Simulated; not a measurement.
**La2O3 (P-3m1): relaxation of cell and ions from a Python script**

What cell does La2O3 (P-3m1) relax to? A script is to give a relaxation of cell and ions; the system is La2O3 (P-3m1).

Program: the Python package of the program. Level of theory: DFT LDA, plane waves, PAW. These are calculated values, not measurements.

## (1) The structure

The structure is trigonal, space group P-3m1 (No. 164). The conventional cell has a = 3.931 Å, b = 3.931 Å, c = 6.112 Å, α = 90.00°, β = 90.00°, γ = 120.00°. Around La (site symmetry 3m) lie 7 O at 2.36 to 2.72 Å. Around O (site symmetry 3m) lie 4 La at 2.36 to 2.44 Å. O (site symmetry -3m) has 6 La at 2.72 Å in its first shell of neighbours.

The script holds or builds the structure itself.

## (2) The script

Contents of vcrelax_la2o3.py:

```python
"""Relax cell and ions of La2O3."""

from pathlib import Path

import dft as az
from ase import Atoms
from ase.neighborlist import neighbor_list
import numpy as np

def edges_and_angles(cell):
    cell = np.asarray(cell)
    a, b, c = np.linalg.norm(cell, axis=1)
    cosines = cell[1] @ cell[2] / (b * c), cell[0] @ cell[2] / (a * c), cell[0] @ cell[1] / (a * b)
    return (a, b, c, *np.degrees(np.arccos(cosines)))

vectors = np.array([
    [3.930778, 0.0, 0.0],
    [-1.965389, 3.404153, 0.0],
    [0.0, 0.0, 6.111954],
])
xtal = (
    az.Lattice.of(vectors)
    .atom("La", [2 / 3, 1 / 3, 0.753764])
    .atom("La", [1 / 3, 2 / 3, 0.246236])
    .atom("O", [2 / 3, 1 / 3, 0.354109])
    .atom("O", [1 / 3, 2 / 3, 0.645891])
    .atom("O", [0.0, 0.0, 0.0])
)

# every cell quantity that the symmetry leaves free
base = (
    xtal.calculation()
    .functional(az.Functional.LDA)
    .kpoints(12, 12, 4)
    .occupations("fixed")
    .relax(force_tolerance=0.05, cell=True, stress_tolerance=0.01)
    .potential()
    .density()
    .electron_localization_function()
    .output_files(volumetric_format="npy")
)
steps = []


def follow(event):
    if event["event"] != "relax_step":
        return
    row = event["data"]
    steps.append(row)
    print(f"step {row['step']:3d}  E = {row['lagrangian_ev']:.5f} eV  largest force component = {row['allowed_force_max_ev_ang']:.4f} eV/A  P = {row['pressure_gpa']:.3f} GPa")


done = base.session().plan(threads=1).execute(on_event=follow)
report = done.report

first, last = steps[0], steps[-1]
symbols = [site.symbol for site in done.lattice.sites]
print(f"energy gained {first['lagrangian_ev'] - last['lagrangian_ev']:.4f} eV in {len(steps) - 1} steps")
for label, vectors in (("before", first["cell_ang"]), ("after", done.lattice.cell_ang)):
    print(label, "a b c (A) {:.4f} {:.4f} {:.4f}  angles {:.2f} {:.2f} {:.2f}".format(*edges_and_angles(vectors)), f" V = {abs(np.linalg.det(vectors)):.3f} A^3")
print("final stress xx yy zz (GPa, compression positive):", np.round(np.diag(report["stress_gpa"]), 3) + 0.0)

print("atom   start x y z (A)              end x y z (A)")
for symbol, a, b in zip(symbols, first["positions_ang"], last["positions_ang"]):
    print(f"{symbol:3s}", " ".join(f"{v:8.4f}" for v in a), "  ", " ".join(f"{v:8.4f}" for v in b))

final = Atoms(symbols, positions=last["positions_ang"], cell=done.lattice.cell_ang, pbc=True)
i, j, d = neighbor_list("ijd", final, 4.5)
print("neighbours within 1.15 times the shortest distance of each atom (A)")
for atom in range(len(final)):
    near = [m for m in np.argsort(d) if i[m] == atom]
    shell = [m for m in near if d[m] < 1.15 * d[near[0]]]
    print(f"{symbols[atom]}{atom} ({len(shell)}):", ", ".join(f"{symbols[j[m]]} {d[m]:.3f}" for m in shell))

for key in ("converged", "n_iterations", "n_electrons", "n_kpoints", "n_pw", "n_symmetry_ops", "free_energy_ev", "fermi_energy_ev"):
    print(f"{key:18s} {report[key]}")

v = done.potential()
line = v.v_es_ev.mean(axis=(0, 1))
print("planar mean of the electrostatic potential along the third grid axis (eV):")
print(np.round(line[:: max(len(line) // 12, 1)], 3))

folder = Path(done.write_results("fields"))
print("densities in e/A^3, potentials in eV, ELF without unit")
for name in sorted(p.name for p in folder.glob("*.npy")):
    field = np.load(folder / name)
    print(f"{name:16s} {str(field.shape):16s} min {field.min():10.4f}  mean {field.mean():10.4f}  max {field.max():10.4f}")
```

## (3) The calls as engine input

The engine receives this input:

```yaml
crystal:
  lattice:
    - [3.930778, 0.0, 0.0]
    - [-1.965389, 3.404153, 0.0]
    - [0.0, 0.0, 6.111954]
  atoms:
    - { symbol: La, position: [0.6666666666666666, 0.3333333333333333, 0.753764] }
    - { symbol: La, position: [0.3333333333333333, 0.6666666666666666, 0.246236] }
    - { symbol: O, position: [0.6666666666666666, 0.3333333333333333, 0.354109] }
    - { symbol: O, position: [0.3333333333333333, 0.6666666666666666, 0.645891] }
    - { symbol: O, position: [0.0, 0.0, 0.0] }
kpoints:
  mp_grid:
    grid: [12, 12, 4]
hamiltonian:
  xc: lda
scf:
  occupations:
    method: fixed
relax:
  f_tol: 0.05
  cell:
    stress_tol: 0.01
output:
  write_density: true
  write_potential: true
  volumetric_format: npy
  elf: true
```

## (4) Launch

Command:

```
$ python vcrelax_la2o3.py
```

**Question.** What results will this script give? Wanted: free energy; moves of the relaxation; energy gained; last largest force component; relaxed conventional cell; space group at the end; highest ELF outside the cores.

**Answer**, as computed:

| quantity | value |
| --- | --- |
| free energy | -13827.9666 eV (-2765.5933 eV/atom) |
| moves of the relaxation | 7 |
| energy gained (ahead of the last change of basis) | 16.1 meV/atom |
| last largest force component | 0.0000 eV/Å |
| relaxed conventional cell | a = 3.883 Å, b = 3.883 Å, c = 5.950 Å, α = 90.00°, β = 90.00°, γ = 120.00° |
| space group at the end | P-3m1 |
| highest ELF outside the cores | 0.83, in the shell around O |

What this shows: A measured lattice constant a of La2O3 is 3.9381 Å (300 K; a printed reference work, monograph); the calculated 3.883 Å misses it by -1.4 %. Against the measured lattice constant c of La2O3, 6.1361 Å (300 K; a printed reference work, monograph), the calculated 5.950 Å is off by -3.0 %. That is the cell relaxed with LDA, without thermal expansion or zero-point motion. Over 7 moves the cell shrank by 5.0 % in volume, and the space group stayed P-3m1. The Fermi level of a run with fixed occupations marks the highest occupied state on its mesh, not mid-gap. Only differences from the Fermi energy are physical; the zero of the scale is a convention. Energies along a relaxation are free energies. Rows at an unchanged volume are solved on a plane-wave basis chosen afresh for that cell, so the energy jumps there and such rows are no steps of the walk. The fields are valence quantities on the plane-wave grid; their values near the nuclei depend on the potentials. This cell is a computed structure, which may not be the phase found in nature.

Spin-orbit coupling is left out, though the cell holds La; it can move the gap.

**Sources of the measured values.**

A printed reference work, monograph reports, for a bulk crystal of La2O3 at 300 K: lattice constant a 3.9381 Å; lattice constant c 6.1361 Å.

Cost: two timed runs behind this (inputs of 5 atoms) took 2.1 min of wall time each, on one thread of Arm Neoverse V1. The hosts were shared, and the program was a development build.
